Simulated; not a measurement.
The cell of Ge₄N₃ is invented: species swapped into a database cell of Si3As4 (P-43m, No. 215), with N on the Si sites and Ge on the As sites. The dimensions are guesses.

```xyz
7
Lattice="4.8749 0.0000 0.0000 0.0000 4.8749 0.0000 0.0000 0.0000 4.8749" Properties=species:S:1:pos:R:3 pbc="T T T"
Ge    3.5283    1.3465    1.3465
Ge    1.3465    3.5283    1.3465
Ge    1.3465    1.3465    3.5283
Ge    3.5283    3.5283    3.5283
N     0.0000    0.0000    2.4374
N     2.4374    0.0000    0.0000
N     0.0000    2.4374    0.0000
```

Method: DFT PBE, scalar-relativistic, plane waves, PAW. Cutoff 420 eV, Gaussian smearing, Γ-centred meshes. Cell and atoms relax first on a coarse mesh, the cell is then made exact in the group found at 0.06 to 0.08 Å, and last on a converged mesh; the steps can't lower the symmetry of their start. No spin polarisation.

A guess keeps its type if space group and coordination stay and the shape of the cell changes little (axis ratios within about 15 %, angles within 6°); the volume may change.

Task: Does it keep its structure type, or change into something else?

Result: It keeps its type. The symmetry stays P-43m (No. 215). The volume per atom shrinks by 19.5 %, from 16.5 to 13.3 Å³. The shortest distance goes from 2.19 Å (Ge–N) to 2.05 Å (Ge–N). Counting neighbours within 15 % of an atom's shortest distance, the start has Ge 3, N 4 and the end Ge 3, N 4.

The last run used an 8×8×8 mesh for its 7-atom cell and Gaussian smearing of 0.10 eV. An odd number of electrons in the primitive cell allows no gap without spin; a larger cell or a magnetic state could open one. A structure relaxed within its symmetry needn't be a true minimum. Another cell of the same search, in R3m, lies 153 meV/atom lower, so this cell isn't the stable form at this level.

Run times: 3 of the runs behind this (PBE cell relaxation; inputs of 7 atoms) needed 14 s to 12 min of wall time each, on one thread of AMD EPYC 7R43 (Zen 3). Launch command: `dft run input.yaml --threads 1 --pin off --max-ram 2560MiB --backend cpu --events-out ev --progress --plain --runs-dir out`. The hosts were shared, and the program was a development build.
